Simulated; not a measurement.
**Structure optimisation: magnesium, A15**

These are results of DFT, PBEsol, plane waves (420 eV) with PAW, scalar-relativistic, not measurements. (PAW data from PBE, frozen cores regenerated.)

k-point mesh 5×5×5, Fermi-Dirac smearing 0.1 eV, no spin polarisation. Cell and atoms relax.

Starting structure:

```yaml
crystal:
  lattice:
    - [5.7071978321, 0.0, 0.0]
    - [0.0, 5.7071978321, 0.0]
    - [0.0, 0.0, 5.7071978321]
  atoms:
    - { symbol: Mg, position: [0.0, 0.0, 0.0] }
    - { symbol: Mg, position: [0.5, 0.5, 0.5] }
    - { symbol: Mg, position: [0.25, 0.0, 0.5] }
    - { symbol: Mg, position: [0.75, 0.0, 0.5] }
    - { symbol: Mg, position: [0.5, 0.25, 0.0] }
    - { symbol: Mg, position: [0.5, 0.75, 0.0] }
    - { symbol: Mg, position: [0.0, 0.5, 0.25] }
    - { symbol: Mg, position: [0.0, 0.5, 0.75] }
hamiltonian:
  xc: pbesol
  pseudopotentials:
    kind: paw
    paw:
      Mg: "pseudopotentials/Mg.paw"
basis:
  ecutwfc: 420
  fft_grid_basis: typed
kpoints:
  mp_grid: { grid: [5, 5, 5], shift: [0, 0, 0] }
magnetization:
  spin_polarized: false
scf:
  occupations: { method: fermi_dirac, width: 0.1 }
relax:
  max_steps: 60
  f_tol: 0.01
  cell: {}
output:
  write_density: true
  write_potential: true
  elf: true
  volumetric_format: npy
```

Q: The pressure at the start is -0.3 GPa. By how much does the volume change?

A: From 23.24 to 23.03 Å³ per atom, -0.9 %. The final cell has a = 5.690 Å.

Q: How much energy does the relaxation gain?

A: 0.2 meV per atom.

The PBEsol relaxation behind this (8 atoms in its input) needed 6 s (wall time) on 4 threads of Arm Neoverse N1, with a peak memory of 0.5 GiB. Launch command: `dft run input.yaml --threads 4 --pin off --max-ram 8192MiB --backend cpu --events-out ev --progress --plain --runs-dir out`. The host was shared with other jobs. The program was a development build.
